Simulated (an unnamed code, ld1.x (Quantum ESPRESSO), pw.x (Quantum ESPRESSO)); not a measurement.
## From atom to crystal: PAW potential for Ru (Z = 44)

| Item | Value |
| --- | --- |
| Element | Ru |
| Generator | ld1.x (Quantum ESPRESSO) 7.5 |
| Type | PAW |
| Functional | PBE |
| Relativity | scalar-relativistic |
| Frozen core | [Ar] 3d10 |
| Valence charge | 16 |
| Reference configuration | 4s2 4p6 4d7.5 5s0.5 5p0 |
| Partial waves | 4s (bound): rcut 1.50, rcutus 1.70 bohr; 5s (bound): rcut 1.50, rcutus 1.70 bohr; 4p (bound): rcut 1.50, rcutus 1.80 bohr; 5p (bound, empty): rcut 1.50, rcutus 1.80 bohr; 4d (bound): rcut 1.40, rcutus 1.85 bohr; 4d channel at 1.5 Ry: rcut 1.40, rcutus 1.85 bohr |
| Local potential | all-electron potential smoothed inside 1.85 bohr (lloc = -1) |
| Core correction | Bessel-smoothed model core inside 1.10 bohr |
| Augmentation charge | BG, radius 1.05 bohr |

Atomic tests: cutoffs needed: 35 Ry and 55 Ry (the cutoffs (Ry, on a coarse ladder) from which the occupation-weighted sum of valence levels, in a spherical-Bessel basis at the reference potential, stays within 10 and 1 mRy of its value at 400 Ry); ghost test: no extra level below or beside the all-electron valence levels (s, p, d, f tested) (spherical-Bessel basis up to 400 Ry, 20 bohr box); configuration tests: test run stopped at test 1 of 7 (negative rho).

Crystal test: fcc Ru in pw.x 7.5, no spin, 15³ k-points, Fermi–Dirac smearing 0.01 Ry, cutoffs 70/560 Ry. The reference is all-electron LAPW (unnamed code) with the same functional, mesh and smearing; V0 and B0 come from Birch–Murnaghan fits to the pressures at five volumes. Errors are pseudo minus all-electron; Δ is the rms difference of the E(V) curves that follow from these fits, minima aligned, over ±6 % about the mean V0. Mesh and smearing are coarse, so the numbers serve the comparison and aren't converged zero-temperature values; the lattice is a test structure that the element need not adopt.

All-electron: a0 = 3.812 Å (V0 = 13.85 Å³/atom), B0 = 303.1 GPa.

Task: How far does the potential miss the all-electron equation of state?

Result: converged, but broken (pressure over 100 GPa off). The pressure does not cross zero within the volumes sampled, so no fit is given. Atomic configuration tests: test run stopped at test 1 of 7 (negative rho). A pressure error of this size marks a broken potential; the numbers have no physical meaning.

| V (Å³/atom) | P all-electron (GPa) | P pseudo (GPa) |
| --- | --- | --- |
| 13.123 | 18.67 | 241712.64 |
| 13.469 | 9.10 | 232952.01 |
| 13.814 | 0.83 | 224348.07 |
| 14.159 | -6.32 | 209024.88 |
| 14.505 | -12.49 | 207331.66 |

Input at the middle volume:

```
&control
  calculation='scf', prefix='x', pseudo_dir='./', outdir='./tmp', tstress=.true., disk_io='none'
/
&system
  ibrav=0, nat=1, ntyp=1, ecutwfc=70, ecutrho=560, nbnd=16,
  occupations='smearing', smearing='fd', degauss=0.01
/
&electrons
  conv_thr=1e-09, mixing_beta=0.4, electron_maxstep=70
/
ATOMIC_SPECIES
Ru 1.0 Ru.UPF
CELL_PARAMETERS angstrom
  0.00000000 1.90442183 1.90442183
  1.90442183 0.00000000 1.90442183
  1.90442183 1.90442183 0.00000000
ATOMIC_POSITIONS crystal
Ru 0.0000 0.0000 0.0000
K_POINTS automatic
15 15 15 0 0 0
```

```bash
pw.x < Ru.scf.in > Ru.scf.out
```

Lines of the output:

```
Message from routine setup:
     using ibrav=0 with symmetry is DISCOURAGED, use correct ibrav instead
     lattice parameter (alat)  =       5.0895  a.u.
     unit-cell volume          =      93.2215 (a.u.)^3
     number of electrons       =        16.00
     number of Kohn-Sham states=           16
     kinetic-energy cutoff     =      70.0000  Ry
     charge density cutoff     =     560.0000  Ry
     scf convergence threshold =      1.0E-09
     Exchange-correlation= SLA  PW   PBX  PBC
     number of k points=   120  Fermi-Dirac smearing, width (Ry)=  0.0100
     iteration #  1     ecut=    70.00 Ry     beta= 0.40
     negative rho (up, down):  1.233E+02 0.000E+00
     total energy              =   -2272.82146497 Ry
     estimated scf accuracy    <     717.45702243 Ry
     iteration #  2     ecut=    70.00 Ry     beta= 0.40
     negative rho (up, down):  2.288E+02 0.000E+00
     total energy              =   -2740.56196272 Ry
     estimated scf accuracy    <   67411.87572132 Ry
     iteration #  3     ecut=    70.00 Ry     beta= 0.40
     negative rho (up, down):  2.976E+02 0.000E+00
     total energy              =   -2559.90572755 Ry
     estimated scf accuracy    <   62547.14742886 Ry
     iteration #  4     ecut=    70.00 Ry     beta= 0.40
     negative rho (up, down):  3.386E+02 0.000E+00
     total energy              =  -22925.06203997 Ry
     estimated scf accuracy    <   63430.86598127 Ry
     iteration #  5     ecut=    70.00 Ry     beta= 0.40
     c_bands:  1 eigenvalues not converged
     negative rho (up, down):  3.607E+02 0.000E+00
     total energy              =  -37137.87700311 Ry
     estimated scf accuracy    <   98363.90473122 Ry
     iteration #  6     ecut=    70.00 Ry     beta= 0.40
     negative rho (up, down):  3.735E+02 0.000E+00
     total energy              =  -42151.38992349 Ry
     estimated scf accuracy    <  102343.46202717 Ry
     iteration #  7     ecut=    70.00 Ry     beta= 0.40
     negative rho (up, down):  3.785E+02 0.000E+00
     total energy              =  -42435.88656590 Ry
     estimated scf accuracy    <  104841.39990765 Ry
     iteration #  8     ecut=    70.00 Ry     beta= 0.40
     negative rho (up, down):  3.817E+02 0.000E+00
     total energy              =  -42507.57910797 Ry
     estimated scf accuracy    <  105282.97917185 Ry
     [... 18 iterations left out ...]
     iteration # 27     ecut=    70.00 Ry     beta= 0.40
     c_bands:  2 eigenvalues not converged
     c_bands:  1 eigenvalues not converged
     c_bands:  1 eigenvalues not converged
     c_bands:  1 eigenvalues not converged
     c_bands:  3 eigenvalues not converged
     c_bands:  3 eigenvalues not converged
     c_bands:  4 eigenvalues not converged
     [... 94 repeated lines left out ...]
     negative rho (up, down):  4.077E+02 0.000E+00
     total energy              =  -19621.62303079 Ry
     estimated scf accuracy    <       0.00000822 Ry
     iteration # 28     ecut=    70.00 Ry     beta= 0.40
     [... 97 repeated lines left out ...]
     negative rho (up, down):  4.077E+02 0.000E+00
     total energy              =  -19621.62160040 Ry
     estimated scf accuracy    <       0.00000719 Ry
     iteration # 29     ecut=    70.00 Ry     beta= 0.40
     [... 90 repeated lines left out ...]
     negative rho (up, down):  4.077E+02 0.000E+00
     total energy              =  -19621.62030846 Ry
     estimated scf accuracy    <       0.00000051 Ry
     iteration # 30     ecut=    70.00 Ry     beta= 0.40
     [... 81 repeated lines left out ...]
     negative rho (up, down):  4.077E+02 0.000E+00
     total energy              =  -19621.61962706 Ry
     estimated scf accuracy    <          2.6E-09 Ry
     iteration # 31     ecut=    70.00 Ry     beta= 0.40
     [... 72 repeated lines left out ...]
     negative rho (up, down):  4.077E+02 0.000E+00
     total energy              =  -19621.61920723 Ry
     estimated scf accuracy    <       0.00000002 Ry
     iteration # 32     ecut=    70.00 Ry     beta= 0.40
     [... 65 repeated lines left out ...]
     negative rho (up, down):  4.077E+02 0.000E+00
     total energy              =  -19621.61893560 Ry
     estimated scf accuracy    <       0.00000002 Ry
     iteration # 33     ecut=    70.00 Ry     beta= 0.40
     [... 76 repeated lines left out ...]
     negative rho (up, down):  4.077E+02 0.000E+00
     total energy              =  -19621.61880135 Ry
     estimated scf accuracy    <       0.00000001 Ry
     iteration # 34     ecut=    70.00 Ry     beta= 0.40
     [... 59 repeated lines left out ...]
     negative rho (up, down):  4.077E+02 0.000E+00
     the Fermi energy is -5142.6060 ev
!    total energy              =  -19621.61858167 Ry
     estimated scf accuracy    <          1.2E-10 Ry
     smearing contrib. (-TS)   =      -0.01299548 Ry
     The total energy is F=E-TS. E is the sum of the following terms:
     one-electron contribution =     264.81360887 Ry
     hartree contribution      =   75849.81577165 Ry
     xc contribution           =    1766.20549207 Ry
     ewald contribution        =    -163.07005847 Ry
     one-center paw contrib.   =  -97339.37040030 Ry
     convergence has been achieved in  34 iterations
     negative rho (up, down):  4.077E+02 0.000E+00
          total   stress  (Ry/bohr**3)                   (kbar)     P=  2243480.72
     Message from routine punch:
     Nothing written, as per user request (disk_io='none')
```

The run at the middle volume (120 k-points, 34 iterations) took about 2.3 min on one core of a shared host (Neoverse-V2, 96 threads, 742 GiB, load 38).
